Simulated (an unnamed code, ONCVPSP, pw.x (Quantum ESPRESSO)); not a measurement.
## pw.x on bcc W: one setting changed

Potential: optimised norm-conserving Vanderbilt (ONCV), ONCVPSP 4.0.1.1 (patched build), PBE; core [Kr] 4d10 4f14, reference 5s2 5p6 5d4 6s1.5 6p0.5; waves: 5s+6s: rc 2.05 bohr, ncon 4, nbas 8, qcut 7.7 1/bohr, 2 projectors; 5p+6p: rc 2.05 bohr, ncon 4, nbas 8, qcut 7.7 1/bohr, 2 projectors; 5d: rc 1.90 bohr, ncon 4, nbas 8, qcut 5 1/bohr, 2 projectors, debl 0.7 Ha; local part: polynomial inside 1.30 bohr (lpopt 4, dvloc0 0 Ha); core correction: Teter function, fcfact 4.25, rcfact 1.45.

The reference run (k-mesh 14³, cutoffs 125/500 Ry, Fermi–Dirac 0.01 Ry, mixing_beta 0.4, conv_thr 1e-9, no spin) gives -2.88 GPa at 16.130 Å³/atom, where all-electron LAPW gives 0.30 GPa. This run, with its own iteration cap, changes electron_maxstep to 4, a wrong or extreme entry chosen on purpose.

```
&control
  calculation='scf', prefix='x', pseudo_dir='./', outdir='./tmp', tstress=.true., disk_io='none'
/
&system
  ibrav=0, nat=1, ntyp=1, ecutwfc=125, ecutrho=500, nbnd=15,
  occupations='smearing', smearing='fd', degauss=0.01
/
&electrons
  conv_thr=1e-09, mixing_beta=0.4, electron_maxstep=4
/
ATOMIC_SPECIES
W 1.0 W.UPF
CELL_PARAMETERS angstrom
  -1.59168867 1.59168867 1.59168867
  1.59168867 -1.59168867 1.59168867
  1.59168867 1.59168867 -1.59168867
ATOMIC_POSITIONS crystal
W 0.0000 0.0000 0.0000
K_POINTS automatic
14 14 14 0 0 0
```

```bash
pw.x < W.scf.in > W.scf.out
```

Task: How does the run end?

Result: It does not reach self-consistency within its iteration cap.

```
Message from routine setup:
     using ibrav=0 with symmetry is DISCOURAGED, use correct ibrav instead
     lattice parameter (alat)  =       5.2098  a.u.
     unit-cell volume          =     108.8506 (a.u.)^3
     number of electrons       =        14.00
     number of Kohn-Sham states=           15
     kinetic-energy cutoff     =     125.0000  Ry
     charge density cutoff     =     500.0000  Ry
     scf convergence threshold =      1.0E-09
     Exchange-correlation= PBE
     number of k points=   104  Fermi-Dirac smearing, width (Ry)=  0.0100
     iteration #  1     ecut=   125.00 Ry     beta= 0.40
     total energy              =    -151.76034826 Ry
     estimated scf accuracy    <       0.06065521 Ry
     iteration #  2     ecut=   125.00 Ry     beta= 0.40
     total energy              =    -151.76122211 Ry
     estimated scf accuracy    <       0.00888157 Ry
     iteration #  3     ecut=   125.00 Ry     beta= 0.40
     total energy              =    -151.76237753 Ry
     estimated scf accuracy    <       0.00049356 Ry
     iteration #  4     ecut=   125.00 Ry     beta= 0.40
     total energy              =    -151.76240343 Ry
     estimated scf accuracy    <       0.00001163 Ry
     convergence NOT achieved after   4 iterations: stopping
     Message from routine punch:
     Nothing written, as per user request (disk_io='none')
```

The run took about 51 s on one core of a shared host (Neoverse-N1, 64 threads, 124 GiB, load 52).

The version of Quantum ESPRESSO was 7.5.
